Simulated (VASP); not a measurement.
# Eu: exchange constants from collinear orders

Eu, Im-3m (no. 229), 8 atoms in the cell. PBE, collinear orders mapped on a Heisenberg model; PAW potentials Eu (PBE set).

Supercell matrix: 2, 0, 0, 0, 2, 0, 0, 0, 2; U: none.

## Input

INCAR.step1:
```
SYSTEM = Eu
ALGO = Normal
AMIX = 0.2
AMIX_MAG = 0.8
BMIX = 1E-4
BMIX_MAG = 1E-4
EDIFF = 1E-5
ENCUT = 430
GGA = PE
ISMEAR = 1
ISPIN = 2
LASPH = .TRUE.
LCHARG = .FALSE.
LMAXMIX = 6
LORBIT = 11
LREAL = .FALSE.
LWAVE = .FALSE.
MAGMOM = 7.5 7.5 7.5 7.5 7.5 7.5 7.5 7.5
NELM = 200
PREC = Accurate
SIGMA = 0.1
```

INCAR.step2, as INCAR.step1 but for:
```
- MAGMOM = 7.5 7.5 7.5 7.5 7.5 7.5 7.5 7.5
+ MAGMOM = 7.5 7.5 7.5 7.5 -7.5 -7.5 -7.5 -7.5
```

INCAR.step3 to INCAR.step4 change the same tag again: MAGMOM = 7.5 -7.5 -7.5 7.5 -7.5 7.5 7.5 -7.5, 7.5 7.5 7.5 -7.5 7.5 -7.5 -7.5 -7.5.

KPOINTS:
```
Automatic mesh
0
Gamma
  4 4 4
  0 0 0
```

POSCAR:
```
Eu
1.0
   -4.6060000000      4.6060000000      4.6060000000
    4.6060000000     -4.6060000000      4.6060000000
    4.6060000000      4.6060000000     -4.6060000000
Eu
8
Direct
    0.0000000000      0.0000000000      0.0000000000
    0.0000000000      0.0000000000      0.5000000000
    0.0000000000      0.5000000000      0.0000000000
    0.0000000000      0.5000000000      0.5000000000
    0.5000000000      0.0000000000      0.0000000000
    0.5000000000      0.0000000000      0.5000000000
    0.5000000000      0.5000000000      0.0000000000
    0.5000000000      0.5000000000      0.5000000000
```

Commands (each step's output is kept before the next begins):
```
cat potpaw_PBE.64/Eu/POTCAR > POTCAR
cp INCAR.step1 INCAR
mpirun -np 4 vasp_std > vasp.out
rm WAVECAR CHG
cp INCAR.step2 INCAR
mpirun -np 4 vasp_std > vasp.out
rm WAVECAR CHG
cp INCAR.step3 INCAR
mpirun -np 4 vasp_std > vasp.out
rm WAVECAR CHG
cp INCAR.step4 INCAR
mpirun -np 4 vasp_std > vasp.out
```

## Result

- Lowest order (signs of the moments, atom by atom): parallel
- Mean-field ordering temperature (K): 91

Magnetic orders; + and - are the signs of the moments in the order of the atoms:

| Order of the moments | Energy (meV per magnetic atom) | Moment (muB) | Gap (eV) | Order kept, with moments over 0.3 muB |
|---|---|---|---|---|
| parallel | 0.0 | 6.71 | 0.00 | yes |
| ++++---- | 9.9 | 6.67 | 0.00 | yes |
| +--+-++- | 32.2 | 6.65 | 0.00 | yes |
| +++-+--- | 16.3 | 6.67 | 0.00 | yes |

Exchange constants fitted:

| Shell | Distance (Å) | Neighbours | J (meV) |
|---|---|---|---|
| 1 | 3.99 | 8 | 4.04 |
| 2 | 4.61 | 6 | -1.46 |

Energies follow E = E0 - sum over pairs, each counted once, of J e_i.e_j with unit vectors, so a positive J favours parallel moments.

Limits: Mean-field theory gives too high a temperature for these constants; only collinear orders were run.

VASP 6.6.1 took 5113 s on 4 cores (Intel Xeon Platinum 8375C @ 2.90GHz (Ice Lake)), a shared host.
